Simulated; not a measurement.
## SCF questions for HCl

We look at HCl: a small cell with a point defect and displaced atoms (not relaxed), with 8 atoms per cell.

```yaml
crystal:
  lattice:
    - [-2.69186, 2.68920, 5.38211]
    - [2.68686, -2.68888, 5.37944]
    - [2.68949, 2.68917, -0.00117]
  atoms:
    - { symbol: H, position: [0.96581, 0.99771, 0.05604] }
    - { symbol: H, position: [0.03975, 0.46012, 0.49327] }
    - { symbol: H, position: [0.46078, 0.01448, 0.46978] }
    - { symbol: Cl, position: [0.48018, 0.52836, 0.06749] }
    - { symbol: H, position: [0.24307, 0.18231, 0.95979] }
    - { symbol: Cl, position: [0.23720, 0.68159, 0.39987] }
    - { symbol: Cl, position: [0.78093, 0.25809, 0.48412] }
    - { symbol: Cl, position: [0.73896, 0.78169, 0.88466] }
```

Site labels below count the atoms in this order, from 1.

Computed with DFT, PBE, PAW, plane waves, scalar-relativistic.

```yaml
plane_wave_cutoff: 420 eV
k_point_mesh: 3×3×5 (Γ-centred)
occupations: Gaussian smearing, 0.02 eV
spin: off
```

The starting density is a sum of atomic densities corrected by a trained network, so it is already close to self-consistency.

Gaps of semilocal functionals run low against measured ones.

Default run: converged in 7 iterations, with a gap of 0.30 eV on the k-mesh. The search for lower states is off, and runs that name a mixer don't switch to direct minimisation.

Question: What happens with one k-point (Gamma), no switch to direct minimisation (limit 40 iterations)?

Answer: Converged in 8 iterations: free energy shifted by +90.4 meV/atom, forces change by up to 2.627 eV/Å, pressure -1.2 GPa against -3.6.

Question: What happens with density-residual threshold 1e-11 eV?

Answer: Converged in 10 iterations: the same free energy.

Question: Outcome with Fermi–Dirac smearing, width 0.3 eV (limit 40 iterations)?

Answer: Converged in 8 iterations: free energy shifted by -56.0 meV/atom, zero-width estimate shifted by +11.9 meV/atom, forces change by up to 0.562 eV/Å, pressure -2.9 GPa against -3.6.

Question: Rank these settings by the iterations they needed, fewest first.
A. Broyden, β 1.0, history 8, no preconditioner
B. default SCF settings
C. MSR1 mixing, preconditioner Kerker

Answer: B (7), C (10), A (12).

Cost: 6 timed runs behind this (inputs of 8 atoms) needed 1 to 10 s of wall time each (median 8.6 s), on 2 threads (processor not recorded). The program was a development build.
